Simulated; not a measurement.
Trial structure of Al3Ni2, not yet relaxed:

```
Al Ni
1.0
     2.69502    0.00000    0.00000
    -1.34751    2.33396    0.00000
     0.00000    0.00000   21.28978
Al Ni
6 4
Direct
  0.33333 0.66667 0.15000
  0.33333 0.66667 0.35000
  0.33333 0.66667 0.75000
  0.66667 0.33333 0.25000
  0.66667 0.33333 0.65000
  0.66667 0.33333 0.85000
  0.33333 0.66667 0.95000
  0.33333 0.66667 0.55000
  0.66667 0.33333 0.05000
  0.66667 0.33333 0.45000
```

Computed with an electronic-structure code, DFT PBE, scalar-relativistic, plane waves, PAW. Cutoff 420 eV; k points 6×6×1 on the computed 10-atom cell (Γ-centred); Gaussian smearing, width 0.10 eV; collinear spin from starting moments 0.0 0.0 0.0 0.0 0.0 0.0 2.0 2.0 2.0 2.0 μB.

Energies over the elements count from the elements' standard structures at the same level, with no fitted energy shifts.

**Question.** What does a single point on this coarse mesh give?

**Answer.** The pressure is 2.0 GPa (the mean over three directions, positive in compression), the largest force is 2.06 eV/Å, and the energy is +0.03 eV/atom against the elements. The shortest distance is 2.64 Å.

**Question.** How much does it gain on relaxing, and where does it end?

**Answer.** Relaxing gains about 0.14 eV/atom (the start's value is from the coarse mesh, so the gain is rough) in 10 ionic steps and ends at −0.11 eV/atom on the finer mesh. The symmetry stays P6_3/mmc (No. 194). The volume per atom grows by 2.7 %, from 13.4 to 13.8 Å³. The shortest distance goes from 2.64 Å (Al–Ni, Al–Al and Ni–Ni) to 2.42 Å (Al–Ni). Conventional cell: a = 2.777 Å, c = 20.585 Å. Al on a site of symmetry 3m has 3 Ni at 2.42 Å and 9 Al at 2.78–2.85 Å; Al on a site of symmetry -6m2 has 12 Al at 2.78–2.85 Å; Ni has 3 Al at 2.42 Å, 3 Ni at 2.53 Å and 6 Ni at 2.78 Å.

The last run used an 18×18×2 mesh (in the run's order of axes) for its 10-atom cell and Gaussian smearing of 0.10 eV. Trial moments died out on the coarse mesh, so the last step has no spin; another magnetic start might hold. The relaxation can't lower the symmetry of the start. A structure relaxed within its symmetry needn't be a true minimum. Another cell of Al3Ni2 relaxed alike, in P6_3/mmc, lies 247 meV/atom lower, so this cell isn't the stable form at this level.

Wall-clock times with 10 atoms in the input, where recorded: PBE single point, 6.2 s; PBE cell relaxation (3 runs), 33 to 83 s each. They ran on one thread of Intel Xeon 6975P-C (Granite Rapids). Launch command: `dft run input.yaml --threads 1 --pin off --max-ram 2560MiB --backend cpu --events-out ev --progress --plain --runs-dir out`. The times give a sense of scale, and aren't a controlled comparison. The hosts were shared, and the program was a development build.
